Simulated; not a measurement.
Zincblende SnS, relaxed with r2SCAN in a plane-wave code. It is cubic, F-43m (No. 216); a = 6.480 Å in the conventional setting, 34.02 Å³ an atom. Around Sn lie 4 S at 2.81 Å; around S lie 4 Sn at 2.81 Å.

The axes x, y and z are those of this cell:
```xyz
2
Lattice="0.0000 3.2401 3.2401 3.2401 0.0000 3.2401 3.2401 3.2401 0.0000" Properties=species:S:1:pos:R:3 pbc="T T T"
Sn    0.0000    0.0000    0.0000
S     1.6201    1.6201    1.6201
```

Unstrained: The HSE06 gap is indirect, 0.471 eV (W to X), below the direct gap of 1.135 eV at X. Meshes: HSE06 6×6×6. Strains are changes of length per length. After each strain the atoms were relaxed again with r2SCAN within the symmetry that the strain leaves, so tilts or polar shifts that break it weren't tested; points keep the names that they have in the unstrained zone. The cell comes from a prototype generator: it can be a known phase or a hypothetical one. Spin polarisation is off.

Problem. Estimate what epitaxial -0.34 % in the xy plane, free normal strain +0.69 % does to the gap.

Solution. HSE06: the gap goes from 0.471 to 0.449 eV (-0.022 eV); the edges go from W → X to (0.255, -1/2, -0.245) → X.

Problem. Estimate what epitaxial -0.35 % in the plane normal to [111], free normal strain +1.85 % does to the gap.

Solution. HSE06: the gap goes from 0.471 to 0.524 eV (+0.053 eV); the edges go from W → X to (0.260, -1/2, -0.260) → X.

No spin-orbit coupling is included; it can move band edges with weight on the heavy atoms by tenths of an eV.

Where an edge lies off the special points, it is a point of the mesh or the k point where a search put PBE's edge or least direct gap, reused for the other functionals, whose own edges may lie a little apart.

Coordinates of k points refer to the reciprocal vectors of the primitive cell of the runs.

Timing: 3 timed runs behind this (HSE06 single point; inputs of 2 atoms) needed 40 s to 1.8 min of wall time each, on 2 to 4 threads (processor not recorded). The program was a development build.
